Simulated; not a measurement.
Method: DFT PBE, scalar-relativistic, plane waves, PAW. All cells share a 420 eV cutoff and Γ-centred k meshes spaced at most about 0.3 Å⁻¹ (about 0.25 or finer for metals, 2π included). No spin polarisation in the final relaxations.

Temperature and zero-point effects are left out.

Compare these two cells of SnPb3S4, each relaxed at this level.

A.

Space group I4/mmm (No. 139). a = 5.973 Å, b = 5.973 Å, c = 11.944 Å, α = 90.00°, β = 90.00°, γ = 90.00°
```csv
atom,site,symmetry,x,y,z
Sn,2a,4/mmm,0.0000,0.0000,0.0000
Pb,2b,4/mmm,0.5000,0.5000,0.0000
Pb,4d,-4m2,0.0000,0.5000,0.2500
S,4e,4mm,0.5000,0.5000,0.2541
S,4c,mmm.,0.0000,0.5000,0.0000
```

B.

Space group Cmmm (No. 65). a = 8.444 Å, b = 11.943 Å, c = 4.223 Å, α = 90.00°, β = 90.00°, γ = 90.00°
```json
{"atom": "Sn", "site": "2c", "symmetry": "mmm", "x": "0.5000", "y": "0.0000", "z": "0.5000"}
{"atom": "Pb", "site": "4e", "symmetry": "..2/m", "x": "0.2500", "y": "0.2500", "z": "0.0000"}
{"atom": "Pb", "site": "2d", "symmetry": "mmm", "x": "0.0000", "y": "0.0000", "z": "0.5000"}
{"atom": "S", "site": "4g", "symmetry": "2mm", "x": "0.2553", "y": "0.0000", "z": "0.0000"}
{"atom": "S", "site": "4j", "symmetry": "m2m", "x": "0.5000", "y": "0.2473", "z": "0.5000"}
```

Question: Which placement of the atoms is lower in energy, and by how much?

Answer: They are level within the accuracy (under 1 meV/atom apart). The two share one framework of sites and differ in which element sits where. A has Sn and Pb ordered on rock salt sites, space group I4/mmm (No. 139), 26.6 Å³/atom and no gap on its mesh; B has Sn and Pb ordered on rock salt sites, space group Cmmm (No. 65), 26.6 Å³/atom and a gap of 0.04 eV. Counting S atoms around Pb and Sn (those within 1.25 times the shortest such distance or 1.15 times the sum of covalent radii, 1.27 where that leaves under three; the shortest distance is added where it exceeds 1.18 times the sum of covalent radii), A has Sn 6 from 2.9 Å, Pb 6 from 3.0 Å and B has Sn 6 from 3.0 Å, Pb 6 from 3.0 Å. Both come from invented guesses. A third cell relaxed alike, in Cm, lies 5 meV/atom below the lower of the two; the I4/mmm cell fell into it when its atoms were moved at random.

These runs have no spin–orbit coupling, which can matter for Pb. Cells relaxed within their symmetry can be saddle points.

Cost: 3 of the runs behind this (PBE cell relaxation; inputs of 8 atoms) took 29 s to 4.1 min of wall time each, on one thread of AMD EPYC 9R45 (Zen 5). Launch command: `dft run input.yaml --threads 1 --pin off --max-ram 2560MiB --backend cpu --events-out ev --progress --plain --runs-dir out`. The hosts were shared, so the times are rough. The program was a development build.
